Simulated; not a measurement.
## Structure relaxation of PPd3

Computed with an electronic-structure code, DFT PBE, scalar-relativistic, plane waves, PAW. Cutoff 420 eV, Γ-centred k mesh, Gaussian smearing, no spin polarisation in the final step.

The start is a random cell of PPd3 with space group P6mm (No. 183), drawn with lower limits on the distances.

```yaml
crystal:
  lattice:
    - [3.83750, 0.00000, 0.00000]
    - [-1.91875, 3.32337, 0.00000]
    - [0.00000, 0.00000, 5.43225]
  atoms:
    - { symbol: P, position: [0.00000, 0.00000, 0.45614] }
    - { symbol: Pd, position: [0.50000, 0.00000, 0.00000] }
    - { symbol: Pd, position: [0.00000, 0.50000, 0.00000] }
    - { symbol: Pd, position: [0.50000, 0.50000, 0.00000] }
```

Cell and atoms relax at zero pressure; the relaxation can't lower the symmetry of the start. After a coarse first stage the cell is made exact in the group found at 0.06 Å.

Energies over the elements count from the elements' standard structures at the same level, with no empirical corrections.

(1) What does it relax into?

(2) What are its volume, energy, density and gap?

Answers

(1) It ends in P6/mmm (No. 191). Conventional cell: a = 5.229 Å, c = 2.700 Å. P has 6 Pd at 2.61 Å and 2 P at 2.70 Å; Pd has 2 P at 2.61 Å and 6 Pd at 2.61–2.70 Å.

Space group P6/mmm (No. 191). a = 5.229 Å, b = 5.229 Å, c = 2.700 Å, α = 90.00°, β = 90.00°, γ = 120.00°
```csv
atom,site,symmetry,x,y,z
P,1a,6/mmm,0.0000,0.0000,0.0000
Pd,3f,mmm,0.5000,0.0000,0.0000
```

(2) The volume per atom is 15.98 Å³. The density is 9.10 g/cm³. The energy over the elements is 0.06 eV/atom. The gap on the 12×12×18 mesh is 0 eV (a metal).

The final run used a 12×12×18 mesh on its 4-atom cell and 0.10 eV smearing. For metals, differences of a few meV/atom aren't resolved. A structure relaxed within its symmetry needn't be a true minimum. The steps took roughly 6 core-minutes in all.